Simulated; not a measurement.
An input (plane waves, PAW) for SrBr2 in the MoSi2-type structure that has something wrong with it:

```yaml
crystal:
  lattice:
    - [-1.9399977791, 1.9399977791, 7.1687112707]
    - [1.9399977791, -1.9399977791, 7.1687112707]
    - [1.9399977791, 1.9399977791, -7.1687112707]
  atoms:
    - { symbol: Sr, position: [0.0, 0.0, 0.0] }
    - { symbol: Br, position: [0.3796799113, 0.3796799113, 0.0] }
    - { symbol: Br, position: [0.6203200887, 0.6203200887, 0.0] }
basis:
  ecutwfc: 420
  ecutrho_ratio: 4
kpoints:
  mp_grid: { grid: [12, 12, 12] }
hamiltonian:
  xc: pbe
  hubbard: { sites: [{ species: Sr, l: f, u_eff: 30.0 }] }
scf:
  occupations: { method: gaussian, width: 0.05 }
  max_iter: 80
output:
  forces: true
  stress: true
```

Launched as:
```sh
dft run input.yaml --threads 2 --pin off --max-ram 2662MiB --backend cpu --events-out ev --progress --plain --runs-dir out
```

Question: What is wrong with it?

Answer: A U on a shell that isn't there. Against the sound input: hamiltonian.hubbard: {"sites": [{"species": "Sr", "l": "f", "u_eff": 30.0}]} (the cap on iterations is only a precaution).

What the program printed:

```
Error: inconsistent input (hamiltonian.hubbard.sites[].l, hamiltonian.hubbard.sites[].shell): the file of Sr doesn't list 4f, and it can't be added: PBE doesn't bind the shell 4f of the free atom, whose level lies at +0.95 eV. Type an atom or ion with it (hamiltonian.pseudopotentials.projection_atoms), take another file or name another shell
```

The input was refused before any iteration. Run time: 0.1 s on 2 threads of Arm Neoverse V1, on a shared host, peak memory 0.082 GiB. The run before the change (PBE, 420 eV, 12×12×12 mesh) gave:

```tsv
run	P (GPa)	gap on the mesh (eV)	cell moment (μB)	largest force component (eV/Å)
sound	0.0	3.20	–	0.001
```

This is a trial structure; measured cells of the compound in the Crystallography Open Database are in space groups Pnma, P4/n.

Of that run: Semilocal functionals underestimate band gaps, commonly by a third or more. The structure is built of weakly bound layers, and this functional has no dispersion term, so their spacing and all that hangs on it (volume, the soft elastic constants, low modes, dielectric constants) are poorly given.
